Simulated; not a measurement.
Method: DFT PBE, scalar-relativistic, plane waves, PAW. All cells share a 420 eV cutoff and Γ-centred k meshes spaced at most about 0.3 Å⁻¹ (about 0.25 or finer for metals, 2π included). No spin polarisation.

All energies are static (0 K, no zero-point motion).

Question: Which of these relaxed structures of Zr₂F₃ is the lowest in energy?
1.

Space group P-3m1 (No. 164). a = 4.118 Å, b = 4.118 Å, c = 4.823 Å, α = 90.00°, β = 90.00°, γ = 120.00°
| atom | site | symmetry | x | y | z |
| --- | --- | --- | --- | --- | --- |
| Zr | 2d | 3m. | 0.3333 | 0.6667 | 0.1797 |
| F | 1a | -3m. | 0.0000 | 0.0000 | 0.0000 |
| F | 2d | 3m. | 0.3333 | 0.6667 | 0.6793 |

2.

Space group P-3m1 (No. 164). a = 3.005 Å, b = 3.005 Å, c = 9.851 Å, α = 90.00°, β = 90.00°, γ = 120.00°
```
atom  site  symmetry       x       y       z
  Zr    2d       3m. 0.6667  0.3333  0.8063
   F    1a      -3m. 0.0000  0.0000  0.0000
   F    2d       3m. 0.6667  0.3333  0.3425
```

Answer: 2. The other, cell 1, lies 0.38 eV/atom higher. Counting F atoms around Zr (those within 1.25 times the shortest such distance or 1.15 times the sum of covalent radii, 1.27 where that leaves under three; a plus sign parts nearer from farther groups): cell 2 has Zr 3+3; cell 1 has Zr 8. Both come from invented guesses.

No dispersion correction is applied, so the spacing and binding between layers, chains or molecules are poorly described (P-3m1 at 15.4 Å³/atom), and this can change margins and order among such cells. In P-3m1 at 15.4 Å³/atom, P-3m1 at 14.2 Å³/atom an odd number of electrons in the primitive cell allows no gap without spin; a larger cell or a magnetic state could open one. A magnetic state wasn't ruled out in cells without spin, among them P-3m1 at 15.4 Å³/atom, P-3m1 at 14.2 Å³/atom. Cells relaxed within their symmetry can be saddle points. Some candidate types were left out of the draw beforehand, so a known form may be missing.
